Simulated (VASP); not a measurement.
# Shielding tensors and field gradients of KF (Carobbiite)

Aim: NMR shielding tensors and field gradients of KF (Carobbiite). The cell is of the rock-salt type, one of the forms listed for this formula, which need not be the common one. The start is a cell from a database of measured crystal structures.

Program: VASP 6.6.1. Level of theory: PBE; plane waves and PAW (K_sv, F), in the first sound run; inputs show where later runs differ. Results are calculated unless marked as measured.

## (1) Starting point

The structure is cubic, space group Fm-3m (No. 225). Conventional cell: a = 5.344 Å, b = 5.344 Å, c = 5.344 Å, α = 90.00°, β = 90.00°, γ = 90.00°. K has 6 F at 2.67 Å nearest. F has 6 K at 2.67 Å nearest. Farther neighbours and most contacts between anions are not listed.

Structure file:

```cif
data_structure
_symmetry_space_group_name_H-M 'P 1'
_symmetry_Int_Tables_number 1
_cell_length_a 3.7786
_cell_length_b 3.7786
_cell_length_c 3.7786
_cell_angle_alpha 60.000
_cell_angle_beta 60.000
_cell_angle_gamma 60.000
_cell_volume 38.15
loop_
_atom_site_label
_atom_site_type_symbol
_atom_site_fract_x
_atom_site_fract_y
_atom_site_fract_z
_atom_site_occupancy
K1 K 0.00000 0.00000 0.00000 1
F2 F 0.50000 0.50000 0.50000 1
```

## (2) Ground state

The next steps need an insulator, so the gap is checked first.

Contents of INCAR:

```
SYSTEM = KF
PREC = Accurate
ENCUT = 520
EDIFF = 1E-07
NELM = 100
ISMEAR = 0
SIGMA = 0.01
LREAL = .FALSE.
ALGO = Normal
GGA = PE
NBANDS = 14
LORBIT = 11
LWAVE = .FALSE.
LCHARG = .FALSE.
KPAR = 4
```

Contents of POSCAR:

```
KF
1.0
    0.0000000000      2.6718500000      2.6718500000
    2.6718500000      0.0000000000      2.6718500000
    2.6718500000      2.6718500000      0.0000000000
K F
1 1
Direct
    0.0000000000      0.0000000000      0.0000000000
    0.5000000000      0.5000000000      0.5000000000
```

Contents of KPOINTS:

```
Automatic mesh
0
Gamma
6 6 6
0 0 0
```

Potentials, in the order of the species: K_sv and F (PBE family, release 64).

Run with:

```
$ mpirun -np 4 vasp_std
```

Output:

```text
[banner, memory and clock lines left out]
running    4 mpi-ranks, on    1 nodes
 distrk:  each k-point on    1 cores,    4 groups
 distr:  one band on    1 cores,    1 groups

 POSCAR found type information on POSCAR K F
 POSCAR found :  2 types and       2 ions
 LDA part: xc-table for (Slater+PW92), standard interpolation
 POSCAR, INCAR and KPOINTS ok, starting setup
 FFT: planning ... GRIDC
 FFT: planning ... GRID_SOFT
 FFT: planning ... GRID
 WAVECAR not read
 entering main loop
       N       E                     dE             d eps       ncg     rms          rms(c)
DAV:   1     0.108700049061E+03    0.10870E+03   -0.83476E+03   448   0.111E+03
DAV:   2    -0.507229800301E+01   -0.11377E+03   -0.10499E+03   586   0.301E+02
DAV:   3    -0.942570932680E+01   -0.43534E+01   -0.43341E+01   564   0.524E+01
DAV:   4    -0.955259113800E+01   -0.12688E+00   -0.12687E+00   634   0.797E+00
DAV:   5    -0.955350350595E+01   -0.91237E-03   -0.91236E-03   552   0.794E-01    0.633E+00
DAV:   6    -0.831989711934E+01    0.12336E+01   -0.37441E+00   484   0.158E+01    0.394E+00
DAV:   7    -0.829130908680E+01    0.28588E-01   -0.79096E-02   542   0.241E+00    0.228E+00
DAV:   8    -0.828790399087E+01    0.34051E-02   -0.54066E-02   502   0.241E+00    0.207E-01
DAV:   9    -0.828939953036E+01   -0.14955E-02   -0.49689E-03   544   0.584E-01    0.120E-01
DAV:  10    -0.828986641439E+01   -0.46688E-03   -0.56999E-04   516   0.207E-01    0.605E-02
DAV:  11    -0.829002149507E+01   -0.15508E-03   -0.17330E-04   460   0.105E-01    0.185E-02
DAV:  12    -0.829001529714E+01    0.61979E-05   -0.25562E-05   574   0.445E-02    0.475E-03
DAV:  13    -0.829001550444E+01   -0.20729E-06   -0.39565E-06   460   0.176E-02    0.265E-03
DAV:  14    -0.829001549949E+01    0.49483E-08   -0.22398E-07   556   0.504E-03
   1 F= -.82900155E+01 E0= -.82900155E+01  d E =-.456023E-38
```

The job ended after 2.2 s (4 MPI ranks of Intel Xeon 6975P-C (Granite Rapids), shared host; peak memory 0.58 GiB; 6.6 s of CPU time).

Lines that name or quote the potential files are left out of all logs, and their timing lines are given in words.

Parts of OUTCAR (step 2):

```text
ion  position               nearest neighbor table
   1  0.000  0.000  0.000-   2 2.67   2 2.67   2 2.67   2 2.67   2 2.67   2 2.67
   2  0.500  0.500  0.500-   1 2.67   1 2.67   1 2.67   1 2.67   1 2.67   1 2.67

  LATTYP: Found a face centered cubic cell.
 ALAT       =     5.3437000000

 Subroutine GETGRP returns: Found 48 space group operations
 (whereof 48 operations were pure point group operations)

The static configuration has the point symmetry O_h .

 Found     16 irreducible k-points:

   k-points           NKPTS =     16   k-points in BZ     NKDIM =     16   number of bands    NBANDS=     14

   dimension x,y,z NGX =    28 NGY =   28 NGZ =   28
   dimension x,y,z NGXF=    56 NGYF=   56 NGZF=   56

   ENCUT  =  520.0 eV  38.22 Ry    6.18 a.u.   7.03  7.03  7.03*2*pi/ulx,y,z

   NELECT =      16.0000    total number of electrons

 k-points in reciprocal lattice and weights: Automatic mesh
   0.00000000  0.00000000  0.00000000       0.005
   0.16666667  0.00000000  0.00000000       0.037
   0.33333333  0.00000000  0.00000000       0.037
   0.50000000  0.00000000  0.00000000       0.019
   0.16666667  0.16666667  0.00000000       0.028
   0.33333333  0.16666667  0.00000000       0.111
   0.50000000  0.16666667  0.00000000       0.111
  -0.33333333  0.16666667  0.00000000       0.111
  -0.16666667  0.16666667  0.00000000       0.056
[...]
-0.33333333  0.33333333  0.16666667       0.111
  -0.33333333  0.50000000  0.16666667       0.056

 average (electrostatic) potential at core
       1 -36.0909       2 -77.9501

 E-fermi :  -2.7158

 k-point     1 :       0.0000    0.0000    0.0000
  band No.  band energies     occupation
    ...
      4     -12.1924      2.00000
      5     -12.1924      2.00000
      6      -2.8046      2.00000
      7      -2.8046      2.00000
      8      -2.8046      2.00000
      9       3.3612      0.00000
     10       7.8747      0.00000
     11       7.8747      0.00000
     12       7.8747      0.00000
     13       9.5466      0.00000
    ...

 k-point     2 :       0.1667    0.0000    0.0000
  band No.  band energies     occupation
    ...
      4     -12.2018      2.00000
      5     -12.2018      2.00000
      6      -3.0369      2.00000
      7      -2.8940      2.00000
      8      -2.8940      2.00000
      9       4.1042      0.00000
     10       7.4935      0.00000
     11       8.2354      0.00000
     12       8.2354      0.00000
     13       9.8034      0.00000
    ...

 k-point     3 :       0.3333    0.0000    0.0000
  band No.  band energies     occupation
    ...
      4     -12.2201      2.00000
      5     -12.2201      2.00000
      6      -3.4266      2.00000
      7      -3.0672      2.00000
      8      -3.0672      2.00000
      9       5.6574      0.00000
     10       7.2796      0.00000
     11       8.9554      0.00000
     12       8.9554      0.00000
     13      10.6309      0.00000
    ...

  Total        0.3377308      0.3377308      0.3377308      0.0000000      0.0000000      0.0000000
  in kB       14.1845349     14.1845349     14.1845349      0.0000000      0.0000000      0.0000000
  external PRESSURE =      14.1845349 kB  Pullay stress =       0.0000000 kB

  energy-cutoff  :      520.00
  volume of cell :       38.15
      direct lattice vectors                 reciprocal lattice vectors
     0.000000000  2.671850000  2.671850000    -0.187136254  0.187136254  0.187136254
     2.671850000  0.000000000  2.671850000     0.187136254 -0.187136254  0.187136254
     2.671850000  2.671850000  0.000000000     0.187136254  0.187136254 -0.187136254

 POSITION                                       TOTAL-FORCE (eV/Angst)
 -----------------------------------------------------------------------------------
      0.00000      0.00000      0.00000         0.000000     -0.000000     -0.000000
      2.67185      2.67185      2.67185        -0.000000      0.000000      0.000000
 -----------------------------------------------------------------------------------
    total drift:                                0.000000      0.000000      0.000000

  FREE ENERGIE OF THE ION-ELECTRON SYSTEM (eV)
  ---------------------------------------------------
  free  energy   TOTEN  =        -8.2900154995 eV

  energy  without entropy=       -8.2900154995  energy(sigma->0) =       -8.29001550

 total charge
# of ion       s       p       d       tot
------------------------------------------
    1        1.958   5.593   0.033   7.584
    2        1.731   4.353   0.000   6.084
--------------------------------------------------
tot          3.689   9.946   0.033  13.668

[... 3 further parts left out ...]
```

The gap is read on the k-mesh alone, so it is an upper bound where the band edges lie off the mesh.

Numbers from this step:

| Property | Result |
| --- | --- |
| free energy (TOTEN) | -8.290 eV |
| Fermi energy | -2.716 eV |
| pressure | 1.418 GPa |
| gap on the k-mesh | 6.166 eV |
| least direct gap on the k-mesh | 6.166 eV |

The cell has a gap of 6.17 eV on this mesh.

[end of part 1 of 3]

[Lines on the potential files, build, host, timing and source positions are cut from VASP's logs without a mark.]

[Logs are printed without paths, hosts, clocks, repeated set-up lines and the standing remarks that a program may print on its own settings, such as how far it seeks lower states.]

[Hosts, paths, dates, database ids (printed as entryN), source tags and the programs' standing remarks are cut or masked in the printed files.]
